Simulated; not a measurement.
Crystal: CrF2.

```
CELL_PARAMETERS angstrom
2.68209 -1.64417 0.00000
2.68209 1.64417 0.00000
-0.00264 0.00000 3.78231
ATOMIC_POSITIONS crystal
Cr 0.00000 0.00000 0.00000
F 0.68790 0.68790 0.28890
F 0.31210 0.31210 0.71110
```

The cell comes from a database or a generator and needn't be the stable form of this composition.

Program: an electronic-structure code. Alike in all runs: task single point; potentials or basis built-in PAW; spin collinear, ferromagnetic start; cell as given; k mesh 7 × 7 × 5; cutoff (eV) 420; smearing gaussian 0.05 eV.

Task: Order these runs on this cell by their pressure, lowest first.
A. level PBE+U; U Cr d U = 2 eV
B. level PBEsol+U; U Cr d U = 2 eV
C. level PBE+U; U Cr d U = 6 eV

Result: B (3.2 GPa), A (9.2 GPa), C (12.5 GPa).

Caveats: the magnetic or orbital state may not be the lowest; a cell with one magnetic atom can't hold antiferromagnetic order, which such compounds often take; the PAW data sets come from PBE, with cores solved anew for the run's functional, which leaves a small shift of forces and pressure (some runs).

Not every run made on this cell is shown here.

Wall-clock times with 3 atoms in the input: PBEsol+U single point, 9 s; PBE+U single point (2 runs), 11 to 31 s each. They ran on 2 threads of Arm Neoverse N1. This isn't a like-for-like benchmark. The hosts were shared with other jobs. The program was a development build.
